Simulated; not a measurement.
**Two states of EuBiPb**

```
Eu Bi Pb
1.0
    -2.57831    4.26769    4.44761
     5.01075   -0.09686    0.00543
     2.42314    4.25177   -4.52331
Eu Bi Pb
2 2 2
Direct
  0.22027 0.65753 0.82008
  0.62567 0.67931 0.39572
  0.24073 0.04667 0.20131
  0.73608 0.02396 0.81039
  0.64541 0.30986 0.99406
  0.01622 0.35581 0.34431
```

Method: PBE; PAW, plane waves to 420 eV, 3×4×3 (shifted by 0.5, 0, 0.5 steps) mesh, fermi-dirac occupations (width 0.1 eV), atoms fixed.

State A: Eu1 up, Eu2 down (collinear spin). State B: Eu1 up, Eu2 up (collinear spin).

**Question.** Which state is lower, and how do they differ?

**Answer.** State B is lower by 2.8 meV an atom at zero smearing. So small a gap isn't resolved on this mesh where a state is a metal.

| state | free energy (meV/atom) | largest moment in a small sphere (μB) | net moment (μB/cell) | gap on mesh (eV) | pressure (GPa) | largest force (eV/Å) |
| --- | --- | --- | --- | --- | --- | --- |
| A | 2.9 | 6.85 | 0.04 | metal | 9.3 | 6.53 |
| B | 0.0 | 6.87 | 14.08 | metal | 9.2 | 6.54 |

Origin: a cell with some sites substituted, so it need not be a known compound. Caveats: the k mesh is coarse if the cell is a metal; atoms or cell far from equilibrium; f shells without a U or exact exchange are poorly placed.

Time and hardware: of two timed runs behind this (inputs of 6 atoms), the shorter needed 1.8 min of wall time and the longer 1.9 min, on one thread (processor not recorded). The program was a development build.
